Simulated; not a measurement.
# C started on an O site next to O started in the widest void in rocksalt MgO, 65 atoms, charge +1

All numbers come from an electronic-structure code (PAW, plane waves, no spin–orbit coupling) at the single k point (¼, ¼, ¼) without its symmetry partners. The atoms were relaxed with PBEsol in a fixed cell; other functionals are single points on those atoms unless said otherwise. The valence top and gap of the host come from its small cell on a dense mesh, with the band extrema sought between the mesh points, lined up by the mean potential, PBEsol gap 4.62 eV, HSE06 gap 6.46 eV. The charge correction uses an assumed dielectric constant of 9.8.

Cell: a = 8.429 Å, b = 8.429 Å, c = 8.429 Å, α = 90.00°, β = 90.00°, γ = 90.00°.

Nearest atoms after relaxation, from the placed atom (for vacancies from the middle of the vacant sites): O at 1.22 Å, Mg at 2.02 Å, Mg at 2.14 Å, Mg at 2.14 Å, Mg at 2.51 Å, Mg at 2.51 Å, O at 2.66 Å, O at 2.66 Å.

Chemical potentials μ are those of reference phases of the elements at zero temperature by the same functional (the usual solids, diamond for C, grey Sn, and the molecules H2, N2, O2, F2, Cl2, Br2 and S8).

| functional | E(defect) − E(host) − Σ nμ + q·E_VBM (eV) | monopole (eV) | alignment (eV) | formation energy at E_F = VBM (eV) | moment (μB) | wall time, shared host |
| --- | --- | --- | --- | --- | --- | --- |
| PBEsol | 5.72 | 0.25 | 0.04 | 6.01 | 1.0 | 15 s on NVIDIA GB300 (relaxation) |
| HSE06 | 4.88 | 0.25 | 0.06 | 5.19 | 1.0 | 35 s on NVIDIA GB300 |

**Question.** How does the monopole term follow by hand for this cubic cell?

**Answer.** q²·α·e²/(4πε₀)/(2εL) with the Madelung constant α = 2.837 and e²/4πε₀ = 14.40 eV·Å: 1 × 2.837 × 14.40 / (2 × 9.8 × 8.429) = 0.25 eV.

HSE06 one-electron levels near the gap (the ten most localised at most), from the host's valence top, not corrected for the charge's images:

```tsv
level (eV)	spin	filling	atoms sharing it	element of the atom with most weight
-0.30	up	1.00	25.4	spread
-0.30	down	1.00	26.1	spread
-0.29	up	1.00	26.5	spread
-0.26	down	1.00	22.8	spread
0.00	up	1.00	30.0	spread
0.00	down	1.00	30.2	spread
1.35	up	1.00	3.7	C
3.63	up	0.00	3.2	C
3.99	down	0.00	3.1	C
4.68	down	0.00	3.1	C
```

All elements are taken at their own reference at once; growth conditions shift these energies, within the limits that competing phases set.

One k point and a cell of this size can leave errors of several tenths of an eV in such numbers.
